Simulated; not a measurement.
Charge transition levels of a Ga vacancy in zincblende GaN

Supercell of 63 atoms (a = 8.996 Å, b = 8.996 Å, c = 8.996 Å, α = 90.00°, β = 90.00°, γ = 90.00°), the single k point (¼, ¼, ¼) without its symmetry partners, the program with PAW and plane waves, without spin–orbit coupling. Each charge state was relaxed with PBEsol; where several starts ran, each row takes the lowest. The valence top and gap of the host come from its small cell on a dense mesh, with the band extrema sought between the mesh points, lined up by the mean potential. Energies hold the monopole and alignment terms (assumed dielectric constant 9.7) and put the Fermi level at the host's valence top.

PBEsol (host gap 1.70 eV):

```csv
charge,energy less that of q = 0 (eV),moment (μB),nearest atoms to the placed atom or the middle of the vacant sites (Å)
0,0.000,3.0‡,"N 2.12, N 2.12, N 2.12, N 2.18"
−2,1.782,1.0,"N 2.05, N 2.10, N 2.11, N 2.11"
−3,3.481,0 (no spin),"N 2.07, N 2.08, N 2.08, N 2.08"
```

Question: Where do the PBEsol transition levels lie? A level (q/q′) is [E(q′) − E(q)]/(q − q′).

Answer: Among the charges computed, from the valence top: (0/−2) at 0.89 eV, across charges that are missing here (it is a level only if those are never the lowest); (−2/−3) at 1.70 eV.

A level within a few tenths of an eV of an edge may be shallow, or near the edge only because that functional's gap is too small. A cell of this size at one k point can't place a shallow carrier.

Semilocal functionals tend to spread a hole or an electron that a hybrid traps.

The alignment term reaches 0.73 eV here, and the levels are uncertain by a good part of that.

‡ the moment ended far from its start, and no run at another spin was made to compare.

The vacancy accepts electrons deep in the gap: the 0.89 eV value lies near the middle of the PBEsol gap and is the mean of the two single-electron steps through the −1 state. Removing Ga leaves four N dangling bonds, whose t2-like combinations hold three holes in the neutral state. Added electrons fill these N 2p orbitals, and the moment of 1.0 μB at −2 fits the one remaining hole.

The N neighbours sit farther from the vacant site than a host Ga–N bond length, and on average this outward shift shrinks as electrons are added. Probably an N atom with a hole favours a flatter arrangement with its remaining Ga neighbours, while a filled lone pair favours a pyramidal one.

The host gap is far below the known gap of zincblende GaN, as expected of a semilocal functional, which lacks the derivative discontinuity. The calculation therefore neither confirms nor excludes the triply negative vacancy usually expected in n-type material.

Cost: 7 of the runs behind this (inputs of 2 to 64 atoms) needed 0.5 to 21 s of wall time each (median 8.2 s), on 2 to 8 threads of Arm Neoverse V2 (where recorded), plus one NVIDIA GB300 GPU for 3 of the runs. Of these: PBEsol relaxation (2 runs, 63 atoms), 5.8 to 9.2 s each on one NVIDIA GB300 GPU, with 8 threads; PBEsol single point (4 runs, 2 to 64 atoms), 0.5 to 21 s each on 2 to 7 threads. Each time covers all that its run computed. Some machines were shared with other jobs. The program was a development build.
